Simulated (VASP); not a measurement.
**SrTe in VASP: one cell, several levels of theory**

Aim: gap, levels, forces and stress of SrTe (rocksalt) at fixed geometry. Runs: PBE, r2SCAN. The results are then set beside those of the unnamed code for the same cell.

Code: VASP 6.6.1. PAW datasets, plane waves. The values are computed, spin-unpolarised, and not measurements.

### Step 1. Starting point

The cell comes from an earlier relaxation with r2SCAN in another program.

Space group Fm-3m (No. 225), cubic; a = 6.706 Å in the conventional setting, 37.69 Å³ an atom. Near Sr stand 6 Te at 3.35 Å; near Te stand 6 Sr at 3.35 Å.

Coordinates:

```cif
data_structure
_symmetry_space_group_name_H-M 'Fm-3m'
_symmetry_Int_Tables_number 225
_cell_length_a 6.7055
_cell_length_b 6.7055
_cell_length_c 6.7055
_cell_angle_alpha 90.000
_cell_angle_beta 90.000
_cell_angle_gamma 90.000
_cell_volume 301.51
loop_
_atom_site_label
_atom_site_type_symbol
_atom_site_symmetry_multiplicity
_atom_site_Wyckoff_symbol
_atom_site_fract_x
_atom_site_fract_y
_atom_site_fract_z
_atom_site_occupancy
Sr1 Sr 4 a 0.00000 0.00000 0.00000 1
Te1 Te 4 b 0.50000 0.00000 0.00000 1
```

### Step 2. PBE at this geometry

Contents of INCAR:

```
ENCUT = 520.000000
SIGMA = 0.020000
EDIFF = 1.00e-07
GGA = PE
PREC = Accurate
IBRION = -1
ISIF = 2
ISMEAR = -1
NBANDS = 15
NELM = 120
NSW = 0
LASPH = .TRUE.
LCHARG = .FALSE.
LWAVE = .FALSE.
LREAL = .FALSE.
```

Contents of KPOINTS:

```
KPOINTS created by Atomic Simulation Environment
0
Gamma
6 6 6
0 0 0
```

Contents of KPOINTS_OPT:

```
special points
6
Reciprocal
0.0000000000 0.0000000000 0.0000000000 1
0.5000000000 0.0000000000 0.5000000000 1
0.6250000000 0.2500000000 0.6250000000 1
0.3750000000 0.3750000000 0.7500000000 1
0.5000000000 0.5000000000 0.5000000000 1
0.5000000000 0.2500000000 0.7500000000 1
```

Contents of POSCAR:

```
Sr Te
 1.0000000000000000
    -0.0000000000000000    3.3527582035667987    3.3527582035667987
     3.3527582035667987   -0.0000000000000000    3.3527582035667987
     3.3527582035667987    3.3527582035667987    0.0000000000000000
 Sr  Te
   1   1
Cartesian
 -0.0000000000000000 -0.0000000000000000 -0.0000000000000000
  3.3527582035667987  3.3527582035667987  3.3527582035667987
```

Potentials: the recommended PBE PAW datasets, 16 valence electrons in the neutral cell.

Run with:

```sh
mpirun -np 1 vasp_std
```

Printed to the terminal (iteration lines stand in OSZICAR):

```text
POSCAR found type information on POSCAR SrTe
 POSCAR found :  2 types and       2 ions
 LDA part: xc-table for (Slater+PW92), standard interpolation
 POSCAR, INCAR and KPOINTS ok, starting setup
 FFT: planning ... GRIDC
 FFT: planning ... GRID_SOFT
 FFT: planning ... GRID
 WAVECAR not read
 entering main loop
 Start KPOINTS_OPT (optional k-point list driver)
k-point batch [1-6\6]
```

OSZICAR:

```text
N       E                     dE             d eps       ncg     rms          rms(c)
DAV:   1     0.663290678002E+02    0.66329E+02   -0.67944E+03   480   0.918E+02
DAV:   2    -0.451797674330E+01   -0.70847E+02   -0.65885E+02   620   0.175E+02
DAV:   3    -0.825838592632E+01   -0.37404E+01   -0.37184E+01   747   0.346E+01
DAV:   4    -0.836032347370E+01   -0.10194E+00   -0.10192E+00   612   0.547E+00
DAV:   5    -0.836205435031E+01   -0.17309E-02   -0.17308E-02   733   0.662E-01    0.145E+01
DAV:   6    -0.826227310310E+01    0.99781E-01   -0.13362E-01   571   0.210E+00    0.863E+00
DAV:   7    -0.826694619127E+01   -0.46731E-02   -0.16696E-01   585   0.256E+00    0.109E+00
DAV:   8    -0.826710322331E+01   -0.15703E-03   -0.21754E-02   501   0.709E-01    0.394E-01
DAV:   9    -0.826723641678E+01   -0.13319E-03   -0.90247E-04   627   0.213E-01    0.194E-01
DAV:  10    -0.826747416447E+01   -0.23775E-03   -0.18608E-04   508   0.799E-02    0.462E-02
DAV:  11    -0.826748830980E+01   -0.14145E-04   -0.12321E-05   670   0.184E-02    0.434E-02
DAV:  12    -0.826749117720E+01   -0.28674E-05   -0.11687E-05   543   0.164E-02    0.294E-02
DAV:  13    -0.826749161538E+01   -0.43818E-06   -0.40122E-07   662   0.376E-03    0.789E-03
DAV:  14    -0.826749170077E+01   -0.85388E-07   -0.65069E-08   401   0.129E-03
   1 F= -.82674917E+01 E0= -.82674917E+01  d E =-.915145E-12
       N       E                     dE             ncg
DAV:   1    -0.135632681420E+03   -0.28097E+04      180
DAV:   2    -0.574371249832E+03   -0.43874E+03      243
DAV:   3    -0.598354599059E+03   -0.23983E+02      284
DAV:   4    -0.598977242884E+03   -0.62264E+00      224
DAV:   5    -0.598986608977E+03   -0.93661E-02      253
DAV:   6    -0.598986730046E+03   -0.12107E-03      238
DAV:   7    -0.598986731807E+03   -0.17612E-05      261
DAV:   8    -0.598986731830E+03   -0.22775E-07      175
```

The lines after F= are the extra pass for the points of KPOINTS_OPT, at fixed density; their E is not a total energy.

Parts of OUTCAR:

```text
k-points           NKPTS =     16   k-points in BZ     NKDIM =     16   number of bands    NBANDS=     15

   NELECT =      16.0000    total number of electrons

   dimension x,y,z NGX =    36 NGY =   36 NGZ =   36
   dimension x,y,z NGXF=    72 NGYF=   72 NGZF=   72

  energy-cutoff  :      520.00
  volume of cell :       75.38
      direct lattice vectors                 reciprocal lattice vectors
     0.000000000  3.352758204  3.352758204    -0.149130945  0.149130945  0.149130945
     3.352758204  0.000000000  3.352758204     0.149130945 -0.149130945  0.149130945
     3.352758204  3.352758204  0.000000000     0.149130945  0.149130945 -0.149130945

 k-points in reciprocal lattice and weights: KPOINTS created by Atomic Simulation Env
   0.00000000  0.00000000  0.00000000       0.005
   0.16666667  0.00000000  0.00000000       0.037
   0.33333333  0.00000000  0.00000000       0.037
   0.50000000  0.00000000  0.00000000       0.019
   0.16666667  0.16666667  0.00000000       0.028
   0.33333333  0.16666667  0.00000000       0.111
   0.50000000  0.16666667  0.00000000       0.111
  -0.33333333  0.16666667  0.00000000       0.111
[... 8 more k-points ...]

 E-fermi :   3.1786

 k-point     1 :       0.0000    0.0000    0.0000
  band No.  band energies     occupation
      1     -32.0235      2.00000
      2     -14.0100      2.00000
      3     -14.0100      2.00000
      4     -14.0100      2.00000
      5      -7.2070      2.00000
      6       2.7102      2.00000
      7       2.7102      2.00000
      8       2.7102      2.00000
      9       5.4747      0.00000
     10       5.9981      0.00000
     11       5.9981      0.00000
     12       5.9981      0.00000
     13       6.6238      0.00000
     14       6.6238      0.00000
     15      10.2066      0.00000

 k-point     2 :       0.1667    0.0000    0.0000
  band No.  band energies     occupation
      1     -32.0225      2.00000
      2     -14.0396      2.00000
      3     -14.0114      2.00000
      4     -14.0114      2.00000
      5      -7.0679      2.00000
      6       1.6976      2.00000
      7       2.3602      2.00000
      8       2.3602      2.00000
      9       5.8479      0.00000
     10       6.3441      0.00000
     11       6.3441      0.00000
     12       6.8642      0.00000
     13       7.3128      0.00000
     14       7.3128      0.00000
     15      11.0096      0.00000

 k-point     3 :       0.3333    0.0000    0.0000
  band No.  band energies     occupation
      1     -32.0206      2.00000
      2     -14.0970      2.00000
      3     -14.0141      2.00000
      4     -14.0141      2.00000
      5      -6.7684      2.00000
      6       0.4407      2.00000
      7       1.8458      2.00000
      8       1.8458      2.00000
      9       6.1147      0.00000
     10       7.1985      0.00000
     11       7.1985      0.00000
     12       8.2925      0.00000
     13       8.8045      0.00000
     14       8.8045      0.00000
     15      10.6702      0.00000

 k-point     4 :       0.5000    0.0000    0.0000
  band No.  band energies     occupation
      1     -32.0197      2.00000
      2     -14.1250      2.00000
      3     -14.0154      2.00000
      4     -14.0154      2.00000
      5      -6.6049      2.00000
      6      -0.0612      2.00000
      7       1.6395      2.00000
      8       1.6395      2.00000
      9       6.5629      0.00000
     10       7.8335      0.00000
     11       8.0150      0.00000
     12       8.0150      0.00000
     13       9.3461      0.00000
     14       9.3461      0.00000
     15      10.4570      0.00000

 k-point     5 :       0.1667    0.1667    0.0000
  band No.  band energies     occupation
      1     -32.0222      2.00000
      2     -14.0356      2.00000
      3     -14.0178      2.00000
      4     -14.0178      2.00000
      5      -7.0403      2.00000
      6       1.4605      2.00000
      7       2.4173      2.00000
      8       2.4173      2.00000
      9       5.4613      0.00000
     10       6.1824      0.00000
     11       6.8103      0.00000
     12       6.8902      0.00000
     13       6.8902      0.00000
     14       8.4624      0.00000
     15      11.2974      0.00000

[... the tables of k-points 6 to 16 left out ...]

  Total        0.1360199      0.1360199      0.1360199     -0.0000000     -0.0000000      0.0000000
  in kB        2.8911888      2.8911888      2.8911888     -0.0000000     -0.0000000      0.0000000
  external PRESSURE =       2.8911888 kB  Pullay stress =       0.0000000 kB

 POSITION                                       TOTAL-FORCE (eV/Angst)
 -----------------------------------------------------------------------------------
      0.00000      0.00000      0.00000         0.000000      0.000000      0.000000
      3.35276      3.35276      3.35276         0.000000      0.000000     -0.000000
 -----------------------------------------------------------------------------------
    total drift:                                0.000000      0.000000      0.000000

  FREE ENERGIE OF THE ION-ELECTRON SYSTEM (eV)
  ---------------------------------------------------
  free  energy   TOTEN  =        -8.2674917008 eV

  energy  without entropy=       -8.2674917008  energy(sigma->0) =       -8.26749170
```

Hardware: 1 MPI rank of Intel Xeon Platinum 8488C, shared host.

The levels at the points of KPOINTS_OPT are read from vasprun.xml.

Near the gap, in eV above the top of the last filled band v; c is the band after it:

| point | v−1 | v | c | c+1 |
| --- | --- | --- | --- | --- |
| Γ | 0.00 | 0.00 | 2.76 | 3.29 |
| X | -0.73 | -0.73 | 1.75 | 3.83 |
| U | -1.71 | -0.93 | 2.82 | 4.86 |
| K | -1.71 | -0.93 | 2.82 | 4.86 |
| L | -1.07 | -1.07 | 3.85 | 5.12 |
| W | -1.54 | -1.48 | 3.92 | 3.92 |

Gap with PBE: 1.75 eV, valence top at Γ, conduction bottom at X. Least direct gap: 2.47 eV. The pressure is 0.29 GPa; the forces vanish within 0.01 eV/Å.

### Step 3. r2SCAN

Contents of INCAR:

```
ENCUT = 520.000000
SIGMA = 0.010000
EDIFF = 1.00e-07
ALGO = Normal
METAGGA = R2SCAN
PREC = Accurate
IBRION = -1
ISIF = 2
ISMEAR = 0
NBANDS = 15
NELM = 120
NSW = 0
LASPH = .TRUE.
LCHARG = .FALSE.
LWAVE = .FALSE.
LREAL = .FALSE.
```

KPOINTS is that of step 2.

KPOINTS_OPT is that of step 2.

POSCAR is that of step 2.

Run with:

```sh
mpirun -np 1 vasp_std
```

Standard output, without the iteration lines:

```text
POSCAR found type information on POSCAR SrTe
 POSCAR found :  2 types and       2 ions
 -----------------------------------------------------------------------------
|                                                                             |
|                                                                             |
|     You enforced a specific xc type in the INCAR file but a different       |
|     I HOPE YOU KNOW WHAT YOU ARE DOING!                                     |
|                                                                             |
 -----------------------------------------------------------------------------

 LDA part: xc-table for (None), standard interpolation
 POSCAR, INCAR and KPOINTS ok, starting setup
 FFT: planning ... GRIDC
 FFT: planning ... GRID_SOFT
 FFT: planning ... GRID
 WAVECAR not read
 entering main loop
 Start KPOINTS_OPT (optional k-point list driver)
k-point batch [1-6\6]
```

OSZICAR:

```text
N       E                     dE             d eps       ncg     rms          rms(c)
DAV:   1     0.285768345593E+02    0.28577E+02   -0.69770E+03   480   0.945E+02
DAV:   2    -0.445269359811E+02   -0.73104E+02   -0.67972E+02   613   0.181E+02
DAV:   3    -0.486043810279E+02   -0.40774E+01   -0.40377E+01   792   0.361E+01
DAV:   4    -0.486928147731E+02   -0.88434E-01   -0.88365E-01   559   0.548E+00
DAV:   5    -0.486953600700E+02   -0.25453E-02   -0.25451E-02   756   0.736E-01    0.128E+01
DAV:   6    -0.445941619627E+02    0.41012E+01   -0.19477E+00   668   0.703E+00    0.751E+00
DAV:   7    -0.445868942476E+02    0.72677E-02   -0.25921E-01   592   0.361E+00    0.246E+00
DAV:   8    -0.445980089803E+02   -0.11115E-01   -0.35288E-02   607   0.134E+00    0.971E-01
DAV:   9    -0.445968117419E+02    0.11972E-02   -0.33176E-03   522   0.359E-01    0.285E-01
DAV:  10    -0.445966398137E+02    0.17193E-03   -0.14102E-03   607   0.191E-01    0.880E-02
DAV:  11    -0.445967144689E+02   -0.74655E-04   -0.16940E-04   487   0.828E-02    0.414E-02
DAV:  12    -0.445967131383E+02    0.13306E-05   -0.15076E-05   650   0.241E-02    0.233E-02
DAV:  13    -0.445967140899E+02   -0.95159E-06   -0.37931E-06   557   0.145E-02    0.722E-03
DAV:  14    -0.445967140225E+02    0.67407E-07   -0.39347E-07   550   0.486E-03
   1 F= -.44596714E+02 E0= -.44596714E+02  d E =-.127855E-16
       N       E                     dE             ncg
DAV:   1    -0.169412139131E+03   -0.28435E+04      180
DAV:   2    -0.634231960451E+03   -0.46482E+03      243
DAV:   3    -0.658839597543E+03   -0.24608E+02      292
DAV:   4    -0.659448729205E+03   -0.60913E+00      224
DAV:   5    -0.659457426081E+03   -0.86969E-02      245
DAV:   6    -0.659457559843E+03   -0.13376E-03      231
DAV:   7    -0.659457562277E+03   -0.24334E-05      268
DAV:   8    -0.659457562308E+03   -0.31757E-07      191
```

Parts of OUTCAR:

```text
k-points           NKPTS =     16   k-points in BZ     NKDIM =     16   number of bands    NBANDS=     15

   NELECT =      16.0000    total number of electrons

   dimension x,y,z NGX =    36 NGY =   36 NGZ =   36
   dimension x,y,z NGXF=    72 NGYF=   72 NGZF=   72

  energy-cutoff  :      520.00
  volume of cell :       75.38
      direct lattice vectors                 reciprocal lattice vectors
     0.000000000  3.352758204  3.352758204    -0.149130945  0.149130945  0.149130945
     3.352758204  0.000000000  3.352758204     0.149130945 -0.149130945  0.149130945
     3.352758204  3.352758204  0.000000000     0.149130945  0.149130945 -0.149130945

 k-points in reciprocal lattice and weights: KPOINTS created by Atomic Simulation Env
   0.00000000  0.00000000  0.00000000       0.005
   0.16666667  0.00000000  0.00000000       0.037
   0.33333333  0.00000000  0.00000000       0.037
   0.50000000  0.00000000  0.00000000       0.019
   0.16666667  0.16666667  0.00000000       0.028
   0.33333333  0.16666667  0.00000000       0.111
   0.50000000  0.16666667  0.00000000       0.111
  -0.33333333  0.16666667  0.00000000       0.111
[... 8 more k-points ...]

 E-fermi :   2.5424

 k-point     1 :       0.0000    0.0000    0.0000
  band No.  band energies     occupation
      1     -33.4578      2.00000
      2     -14.8209      2.00000
      3     -14.8209      2.00000
      4     -14.8209      2.00000
      5      -7.7190      2.00000
      6       2.4881      2.00000
      7       2.4881      2.00000
      8       2.4881      2.00000
      9       6.0069      0.00000
     10       6.2285      0.00000
     11       6.2285      0.00000
     12       6.2285      0.00000
     13       6.9027      0.00000
     14       6.9027      0.00000
     15      10.6109      0.00000

 k-point     2 :       0.1667    0.0000    0.0000
  band No.  band energies     occupation
      1     -33.4568      2.00000
      2     -14.8507      2.00000
      3     -14.8220      2.00000
      4     -14.8220      2.00000
      5      -7.5740      2.00000
      6       1.5224      2.00000
      7       2.1469      2.00000
      8       2.1469      2.00000
      9       6.1561      0.00000
     10       6.5896      0.00000
     11       6.5896      0.00000
     12       7.2825      0.00000
     13       7.6024      0.00000
     14       7.6024      0.00000
     15      11.4314      0.00000

 k-point     3 :       0.3333    0.0000    0.0000
  band No.  band energies     occupation
      1     -33.4549      2.00000
      2     -14.9087      2.00000
      3     -14.8244      2.00000
      4     -14.8244      2.00000
      5      -7.2611      2.00000
      6       0.2456      2.00000
      7       1.6320      2.00000
      8       1.6320      2.00000
      9       6.4054      0.00000
     10       7.4864      0.00000
     11       7.4864      0.00000
     12       8.6985      0.00000
     13       9.1493      0.00000
     14       9.1493      0.00000
     15      11.2293      0.00000

 k-point     4 :       0.5000    0.0000    0.0000
  band No.  band energies     occupation
      1     -33.4539      2.00000
      2     -14.9369      2.00000
      3     -14.8255      2.00000
      4     -14.8255      2.00000
      5      -7.0900      2.00000
      6      -0.2733      2.00000
      7       1.4228      2.00000
      8       1.4228      2.00000
      9       6.8527      0.00000
     10       8.1932      0.00000
     11       8.3615      0.00000
     12       8.3615      0.00000
     13       9.6661      0.00000
     14       9.6661      0.00000
     15      10.8861      0.00000

 k-point     5 :       0.1667    0.1667    0.0000
  band No.  band energies     occupation
      1     -33.4565      2.00000
      2     -14.8464      2.00000
      3     -14.8286      2.00000
      4     -14.8286      2.00000
      5      -7.5449      2.00000
      6       1.2777      2.00000
      7       2.1977      2.00000
      8       2.1977      2.00000
      9       5.6737      0.00000
     10       6.6402      0.00000
     11       7.0961      0.00000
     12       7.1515      0.00000
     13       7.1515      0.00000
     14       8.8321      0.00000
     15      11.7271      0.00000

[... the tables of k-points 6 to 16 left out ...]

  Total        0.0491853      0.0491853      0.0491853      0.0000000      0.0000000      0.0000000
  in kB        1.0454642      1.0454642      1.0454642      0.0000000      0.0000000      0.0000000
  external PRESSURE =       1.0454642 kB  Pullay stress =       0.0000000 kB

 POSITION                                       TOTAL-FORCE (eV/Angst)
 -----------------------------------------------------------------------------------
      0.00000      0.00000      0.00000         0.000000      0.000000      0.000000
      3.35276      3.35276      3.35276        -0.000000     -0.000000     -0.000000
 -----------------------------------------------------------------------------------
    total drift:                                0.000000      0.000000      0.000000

  FREE ENERGIE OF THE ION-ELECTRON SYSTEM (eV)
  ---------------------------------------------------
  free  energy   TOTEN  =       -44.5967140225 eV

  energy  without entropy=      -44.5967140225  energy(sigma->0) =      -44.59671402
```

Hardware: 1 MPI rank of Intel Xeon Platinum 8488C, shared host.

The levels at the points of KPOINTS_OPT are read from vasprun.xml.

Near the gap, in eV above the top of the last filled band v; c is the band after it:

| point | v−1 | v | c | c+1 |
| --- | --- | --- | --- | --- |
| Γ | 0.00 | 0.00 | 3.52 | 3.74 |
| X | -0.74 | -0.74 | 2.14 | 4.53 |
| U | -1.70 | -0.94 | 3.26 | 5.50 |
| K | -1.70 | -0.94 | 3.26 | 5.50 |
| L | -1.07 | -1.07 | 4.36 | 5.71 |
| W | -1.56 | -1.47 | 4.39 | 4.39 |

The r2SCAN gap is 2.14 eV and indirect (Γ to X), with 2.89 eV as the least direct one. Pressure: 0.10 GPa; the forces vanish within 0.01 eV/Å.

### Step 4. What came out

```
 level  gap (eV)  pressure (GPa)  unnamed: gap (eV)  unnamed: pressure (GPa)
   PBE      1.75            0.29              1.77                    0.20
r2SCAN      2.14            0.10              2.17                    0.01
```

What this shows: The gap runs from 1.75 eV (PBE) to 2.14 eV (r2SCAN). Spin-orbit coupling is left out, though the cell holds Te (Z = 52); in an element this heavy it can shift bands and gaps by tenths of an eV. The two programs agree on the gap within 0.04 eV, far less than the spread between functionals. The two codes have different PAW datasets and cutoffs. VASP's cell holds 16 valence electrons and the unnamed code's 26.

Wall time of the runs with 2 atoms in the input: PBE single point, 21 s; r2SCAN single point, 66 s. They ran on one MPI rank of Intel Xeon Platinum 8488C. The times give a sense of scale, and aren't a controlled comparison. The machines were shared with other jobs, which can slow a run.
